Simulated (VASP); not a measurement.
# SnS2 in VASP: one cell, several levels of theory

SnS2 (CdI2 type) is computed at one geometry. Runs: PBE, LDA, PBEsol.

Code: VASP 6.6.1. PAW datasets, plane waves. The values are computed, spin-unpolarised, and not measurements.

## 1. Starting point

The cell comes from an earlier relaxation with r2SCAN+rVV10 in another program.

The symmetry is P-3m1 (No. 164, trigonal); conventional cell a = 3.661 Å, c = 5.962 Å, 23.06 Å³ an atom. Near Sn stand 6 S at 2.57 Å; near S stand 3 Sn at 2.57 Å.

The structure in full:

```xyz
3
Lattice="3.6608 0.0000 0.0000 -1.8304 3.1703 0.0000 0.0000 0.0000 5.9618" Properties=species:S:1:pos:R:3 pbc="T T T"
Sn    0.0000    0.0000    0.0000
S     0.0000    2.1135    1.4642
S     1.8304    1.0568    4.4976
```

## 2. Single point with PBE

The input, INCAR:

```
ENCUT = 520.000000
SIGMA = 0.020000
EDIFF = 1.00e-07
GGA = PE
PREC = Accurate
IBRION = -1
ISIF = 2
ISMEAR = -1
NBANDS = 20
NELM = 120
NSW = 0
LASPH = .TRUE.
LCHARG = .FALSE.
LWAVE = .FALSE.
LREAL = .FALSE.
```

The input, KPOINTS:

```
KPOINTS created by Atomic Simulation Environment
0
Gamma
12 12 4
0 0 0
```

The input, KPOINTS_OPT:

```
special points
9
Reciprocal
0.0000000000 0.0000000000 0.0000000000 1
0.5000000000 0.0000000000 0.0000000000 1
0.3333333333 0.3333333333 0.0000000000 1
0.0000000000 0.0000000000 0.5000000000 1
0.5000000000 0.0000000000 0.5000000000 1
0.3333333333 0.3333333333 0.5000000000 1
0.0833333333 0.0833333333 0.0000000000 1
0.5000000000 0.0000000000 0.3000000000 1
0.0000000000 -0.5000000000 0.2500000000 1
```

The input, POSCAR:

```
Sn S
 1.0000000000000000
     3.6607548093737390   -0.0000000000288034    0.0000000000000000
    -1.8303774046619250    3.1703066619581199    0.0000000000000000
     0.0000000000000000    0.0000000000000000    5.9617808852030487
 Sn  S
   1   2
Cartesian
  0.0000000000000000 -0.0000000000000000 -0.0000000000000000
  0.0000000000166299  2.1135377746291453  1.4641569522112923
  1.8303774046951846  1.0567688873001710  4.4976239329917567
```

The run uses the recommended PBE PAW datasets (26 valence electrons a neutral cell).

Started as:

```console
> mpirun -np 1 vasp_std
```

Standard output, without the iteration lines:

```text
POSCAR found type information on POSCAR SnS
 POSCAR found :  2 types and       3 ions
 LDA part: xc-table for (Slater+PW92), standard interpolation
 POSCAR, INCAR and KPOINTS ok, starting setup
 FFT: planning ... GRIDC
 FFT: planning ... GRID_SOFT
 FFT: planning ... GRID
 WAVECAR not read
 entering main loop
 Start KPOINTS_OPT (optional k-point list driver)
k-point batch [1-9\9]
```

OSZICAR:

```text
N       E                     dE             d eps       ncg     rms          rms(c)
DAV:   1     0.213908213497E+03    0.21391E+03   -0.12489E+04  2836   0.154E+03
DAV:   2     0.106442584972E+02   -0.20326E+03   -0.19519E+03  3036   0.401E+02
DAV:   3    -0.127836043783E+02   -0.23428E+02   -0.22986E+02  3308   0.117E+02
DAV:   4    -0.136558267116E+02   -0.87222E+00   -0.87069E+00  3464   0.238E+01
DAV:   5    -0.136803834900E+02   -0.24557E-01   -0.24555E-01  3980   0.400E+00    0.870E+00
DAV:   6    -0.131951266956E+02    0.48526E+00   -0.98008E-01  4260   0.107E+01    0.626E+00
DAV:   7    -0.131701434419E+02    0.24983E-01   -0.29429E-01  3404   0.339E+00    0.208E+00
DAV:   8    -0.131693303156E+02    0.81313E-03   -0.28397E-02  3860   0.165E+00    0.635E-01
DAV:   9    -0.131697362924E+02   -0.40598E-03   -0.27982E-03  3256   0.406E-01    0.166E-01
DAV:  10    -0.131697298766E+02    0.64157E-05   -0.36203E-04  3736   0.132E-01    0.743E-02
DAV:  11    -0.131697825668E+02   -0.52690E-04   -0.75373E-05  3144   0.518E-02    0.224E-02
DAV:  12    -0.131697827382E+02   -0.17133E-06   -0.36092E-06  3716   0.131E-02    0.145E-02
DAV:  13    -0.131697847982E+02   -0.20600E-05   -0.38646E-06  3124   0.138E-02    0.493E-03
DAV:  14    -0.131697848079E+02   -0.97152E-08   -0.83539E-08  2872   0.207E-03
   1 F= -.13169785E+02 E0= -.13169785E+02  d E =-.149686E-11
       N       E                     dE             ncg
DAV:   1     0.264537941883E+04   -0.54573E+04      368
DAV:   2     0.857295059129E+03   -0.17881E+04      388
DAV:   3     0.648784575536E+03   -0.20851E+03      428
DAV:   4     0.640918597541E+03   -0.78660E+01      428
DAV:   5     0.640693224067E+03   -0.22537E+00      528
DAV:   6     0.640690221054E+03   -0.30030E-02      452
DAV:   7     0.640690154736E+03   -0.66318E-04      532
DAV:   8     0.640690154206E+03   -0.53051E-06      448
DAV:   9     0.640690154197E+03   -0.89658E-08      324
```

The lines after F= are the extra pass for the points of KPOINTS_OPT, at fixed density; their E is not a total energy.

From OUTCAR:

```text
k-points           NKPTS =     69   k-points in BZ     NKDIM =     69   number of bands    NBANDS=     20

   NELECT =      26.0000    total number of electrons

   dimension x,y,z NGX =    28 NGY =   28 NGZ =   48
   dimension x,y,z NGXF=    56 NGYF=   56 NGZF=   96

  energy-cutoff  :      520.00
  volume of cell :       69.19
      direct lattice vectors                 reciprocal lattice vectors
     3.660754809 -0.000000000  0.000000000     0.273167708  0.157713450  0.000000000
    -1.830377405  3.170306662  0.000000000     0.000000000  0.315426899  0.000000000
     0.000000000  0.000000000  5.961780885     0.000000000  0.000000000  0.167735115

 k-points in reciprocal lattice and weights: KPOINTS created by Atomic Simulation Env
   0.00000000  0.00000000  0.00000000       0.002
   0.08333333  0.00000000  0.00000000       0.010
   0.16666667  0.00000000  0.00000000       0.010
   0.25000000 -0.00000000  0.00000000       0.010
   0.33333333  0.00000000  0.00000000       0.010
   0.41666667  0.00000000  0.00000000       0.010
   0.50000000 -0.00000000  0.00000000       0.005
   0.08333333  0.08333333  0.00000000       0.010
[... 61 more k-points ...]

 E-fermi :   4.9086

 k-point     1 :       0.0000    0.0000    0.0000
  band No.  band energies     occupation
      1     -16.4534      2.00000
      2     -16.4534      2.00000
      3     -16.4128      2.00000
      4     -16.3854      2.00000
      5     -16.3854      2.00000
      6      -9.2709      2.00000
      7      -7.2530      2.00000
      8      -1.0582      2.00000
      9       3.8172      2.00000
     10       3.8172      2.00000
     11       4.1115      2.00000
     12       4.1115      2.00000
     13       4.4268      2.00000
     14       6.4038      0.00000
     15       8.1108      0.00000
     16       9.8750      0.00000
     17       9.8750      0.00000
     18      13.3629      0.00000
     19      13.9775      0.00000
     20      13.9775      0.00000

 k-point     2 :       0.0833    0.0000    0.0000
  band No.  band energies     occupation
      1     -16.4577      2.00000
      2     -16.4494      2.00000
      3     -16.4097      2.00000
      4     -16.3882      2.00000
      5     -16.3851      2.00000
      6      -9.1937      2.00000
      7      -7.1989      2.00000
      8      -1.0402      2.00000
      9       3.1197      2.00000
     10       3.5306      2.00000
     11       3.8364      2.00000
     12       4.2518      2.00000
     13       4.4292      2.00000
     14       6.8500      0.00000
     15       8.5143      0.00000
     16       9.6783      0.00000
     17      10.0287      0.00000
     18      13.3210      0.00000
     19      13.6050      0.00000
     20      14.0726      0.00000

 k-point     3 :       0.1667    0.0000    0.0000
  band No.  band energies     occupation
      1     -16.4708      2.00000
      2     -16.4394      2.00000
      3     -16.4027      2.00000
      4     -16.3929      2.00000
      5     -16.3831      2.00000
      6      -8.9658      2.00000
      7      -7.0507      2.00000
      8      -1.0298      2.00000
      9       1.9947      2.00000
     10       3.0722      2.00000
     11       3.1062      2.00000
     12       4.3331      2.00000
     13       4.3902      2.00000
     14       7.3228      0.00000
     15       8.9319      0.00000
     16       9.9657      0.00000
     17      10.3774      0.00000
     18      12.3887      0.00000
     19      13.5068      0.00000
     20      14.2769      0.00000

 k-point     4 :       0.2500   -0.0000    0.0000
  band No.  band energies     occupation
      1     -16.4904      2.00000
      2     -16.4294      2.00000
      3     -16.4071      2.00000
      4     -16.3836      2.00000
      5     -16.3766      2.00000
      6      -8.6015      2.00000
      7      -6.8537      2.00000
      8      -1.1881      2.00000
      9       1.0747      2.00000
     10       2.3520      2.00000
     11       2.6230      2.00000
     12       4.2697      2.00000
     13       4.3120      2.00000
     14       7.0512      0.00000
     15       9.1675      0.00000
     16      10.6594      0.00000
     17      10.7835      0.00000
     18      11.7141      0.00000
     19      13.2669      0.00000
     20      14.6651      0.00000

 k-point     5 :       0.3333    0.0000    0.0000
  band No.  band energies     occupation
      1     -16.5109      2.00000
      2     -16.4242      2.00000
      3     -16.4148      2.00000
      4     -16.3699      2.00000
      5     -16.3652      2.00000
      6      -8.1351      2.00000
      7      -6.6911      2.00000
      8      -1.6562      2.00000
      9       0.5689      2.00000
     10       1.8620      2.00000
     11       2.2585      2.00000
     12       4.0259      2.00000
     13       4.2477      2.00000
     14       6.5707      0.00000
     15       9.1871      0.00000
     16      10.7319      0.00000
     17      10.8709      0.00000
     18      11.7111      0.00000
     19      13.8114      0.00000
     20      14.7603      0.00000

 k-point     6 :       0.4167    0.0000    0.0000
  band No.  band energies     occupation
      1     -16.5262      2.00000
      2     -16.4229      2.00000
      3     -16.4203      2.00000
      4     -16.3597      2.00000
      5     -16.3543      2.00000
      6      -7.6492      2.00000
      7      -6.6658      2.00000
      8      -2.1586      2.00000
      9       0.2589      2.00000
     10       1.7812      2.00000
     11       2.0237      2.00000
     12       3.7037      2.00000
     13       4.1900      2.00000
     14       6.2537      0.00000
     15       9.0456      0.00000
     16      10.6051      0.00000
     17      10.6942      0.00000
     18      11.9692      0.00000
     19      14.5001      0.00000
     20      15.1525      0.00000

 k-point     7 :       0.5000   -0.0000    0.0000
  band No.  band energies     occupation
      1     -16.5319      2.00000
      2     -16.4227      2.00000
      3     -16.4223      2.00000
      4     -16.3559      2.00000
      5     -16.3499      2.00000
      6      -7.3808      2.00000
      7      -6.7362      2.00000
      8      -2.3601      2.00000
      9       0.1268      2.00000
     10       1.8391      2.00000
     11       1.9429      2.00000
     12       3.5316      2.00000
     13       4.1677      2.00000
     14       6.1515      0.00000
     15       8.9752      0.00000
     16      10.5050      0.00000
     17      10.6681      0.00000
     18      12.0531      0.00000
     19      14.7956      0.00000
     20      15.3664      0.00000

 k-point     8 :       0.0833    0.0833    0.0000
  band No.  band energies     occupation
      1     -16.4653      2.00000
      2     -16.4437      2.00000
      3     -16.4037      2.00000
      4     -16.3928      2.00000
      5     -16.3837      2.00000
      6      -9.0411      2.00000
      7      -7.0976      2.00000
      8      -1.0247      2.00000
      9       2.4435      2.00000
     10       2.7376      2.00000
     11       3.8816      2.00000
     12       4.0104      2.00000
     13       4.4397      2.00000
     14       7.2877      0.00000
     15       9.0694      0.00000
     16       9.5066      0.00000
     17      10.3467      0.00000
     18      12.6891      0.00000
     19      13.3973      0.00000
     20      14.3599      0.00000

 k-point     9 :       0.1667    0.0833    0.0000
  band No.  band energies     occupation
      1     -16.4800      2.00000
      2     -16.4361      2.00000
      3     -16.4013      2.00000
      4     -16.3927      2.00000
      5     -16.3777      2.00000
      6      -8.7442      2.00000
      7      -6.9235      2.00000
      8      -1.0920      2.00000
      9       1.5089      2.00000
     10       2.0907      2.00000
     11       3.2890      2.00000
     12       3.9702      2.00000
     13       4.4076      2.00000
     14       7.3484      0.00000
     15       9.3880      0.00000
     16      10.0723      0.00000
     17      10.7349      0.00000
     18      12.0001      0.00000
     19      12.8850      0.00000
     20      14.6467      0.00000

 k-point    10 :       0.2500    0.0833    0.0000
  band No.  band energies     occupation
      1     -16.4987      2.00000
      2     -16.4301      2.00000
      3     -16.4088      2.00000
      4     -16.3821      2.00000
      5     -16.3662      2.00000
      6      -8.3256      2.00000
      7      -6.7390      2.00000
      8      -1.4252      2.00000
      9       0.8214      2.00000
     10       1.6995      2.00000
     11       2.6294      2.00000
     12       3.8659      2.00000
     13       4.2796      2.00000
     14       6.9582      0.00000
     15       9.5620      0.00000
     16      10.5573      0.00000
     17      11.0872      0.00000
     18      11.5558      0.00000
     19      12.9755      0.00000
     20      14.8278      0.00000

[... the tables of k-points 11 to 69 left out ...]

  Total        1.2586919      1.2586919      1.3301587      0.0000000      0.0000000     -0.0000000
  in kB       29.1462100     29.1462100     30.8010921      0.0000000      0.0000000     -0.0000000
  external PRESSURE =      29.6978374 kB  Pullay stress =       0.0000000 kB

 POSITION                                       TOTAL-FORCE (eV/Angst)
 -----------------------------------------------------------------------------------
      0.00000      0.00000      0.00000         0.000000      0.000000      0.000000
      0.00000      2.11354      1.46416        -0.000000      0.000000      0.214898
      1.83038      1.05677      4.49762         0.000000     -0.000000     -0.214898
 -----------------------------------------------------------------------------------
    total drift:                               -0.000000      0.000000     -0.000000

  FREE ENERGIE OF THE ION-ELECTRON SYSTEM (eV)
  ---------------------------------------------------
  free  energy   TOTEN  =       -13.1697848079 eV

  energy  without entropy=      -13.1697848079  energy(sigma->0) =      -13.16978481
```

It took 80 s on 1 MPI rank of Intel Xeon Platinum 8488C, shared host; peak memory 0.26 GiB.

The levels at the points of KPOINTS_OPT are read from vasprun.xml.

Levels at the named points, in eV from the top of band v (v: the last filled band by count, c: the next):

```tsv
point	v−1	v	c	c+1
Γ	-0.33	-0.01	1.96	3.67
M	-0.91	-0.27	1.71	4.54
K	-1.27	-1.27	2.15	7.00
A	-0.21	-0.21	3.05	3.73
L	-0.66	-0.57	1.52	4.76
H	-0.34	-0.34	3.05	5.49
```

Gap with PBE: 1.47 eV, valence top at (0.08, 0.08, 0.00), conduction bottom at (0.50, 0.00, 0.30). Least direct gap: 1.92 eV. Pressure: 2.97 GPa, and the largest force is 0.215 eV/Å, on atom 2 (S).

[end of part 1 of 3]
